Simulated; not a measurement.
Computed with an electronic-structure code, DFT PBE, scalar-relativistic, plane waves, PAW. All cells share a 420 eV cutoff and Γ-centred k meshes spaced at most about 0.3 Å⁻¹ (about 0.25 or finer for metals, 2π included). No spin polarisation.

Each guess is relaxed in cell and atoms at zero pressure, on a coarse mesh first where it starts far from rest and then on a converged one. The steps can't lower the symmetry of the start, but it can rise. Energies are static (0 K, no zero-point motion).

Two unrelaxed guesses for Ga2P:

A.

```
Ga P
1.0
     0.00000    3.24132    3.24132
     3.24132    0.00000    3.24132
     3.24132    3.24132    0.00000
Ga P
2 1
Direct
  0.50000 0.50000 0.50000
  0.25000 0.25000 0.25000
  0.00000 0.00000 0.00000
```

B.

```
Ga P
1.0
     4.06672    0.00000    0.00000
     0.00000    4.06672    0.00000
     0.00000    0.00000    6.83962
Ga P
4 2
Direct
  0.50000 0.50000 0.00000
  0.00000 0.00000 0.00000
  0.50000 0.00000 0.30370
  0.00000 0.50000 0.69630
  0.50000 0.00000 0.71232
  0.00000 0.50000 0.28768
```

Problem. Where do they end, and which end is lower?

Solution. B ends lower, by 186 meV/atom. A: F-43m at 22.7 Å³/atom → F-43m at 20.4 Å³/atom; B: P4/nmm at 18.9 Å³/atom → P4/nmm at 18.1 Å³/atom. Counting P atoms around Ga (those within 1.25 times the shortest such distance or 1.15 times the sum of covalent radii; the shortest distance is added where it is long for a bond; a slash parts the counts of unlike sites), the end of A has Ga 4 from 2.7 Å/6 from 3.1 Å and the end of B has Ga 4 from 3.1 Å/5. End of A. Conventional cell: a = 6.256 Å. Around Ga on its first site lie 4 Ga at 2.71 Å and 6 P at 3.13 Å; Ga on its second site is surrounded by 4 Ga at 2.71 Å and 4 P at 2.71 Å; P is surrounded by 4 Ga at 2.71 Å and 6 Ga at 3.13 Å. End of B. Conventional cell: a = 3.715 Å, c = 7.868 Å. Ga on a site of symmetry -4m2 has 4 Ga at 2.63 Å and 4 P at 3.11 Å; Ga on a site of symmetry 4mm is surrounded by 5 P at 2.52–2.65 Å; P has 5 Ga at 2.52–2.65 Å and 4 Ga at 3.11 Å.

Ends held by symmetry can be saddle points. Neither end is the lowest form computed: that has space group P-4m2 (No. 115) and lies 6 meV/atom below the better end. Even the lowest of the cells shown lies +0.05 eV/atom against the elements. In F-43m an odd number of electrons in the primitive cell allows no gap without spin; a larger cell or a magnetic state could open one. Some structure types and database cells were kept out of the candidates from the start, so a known form may be missing.
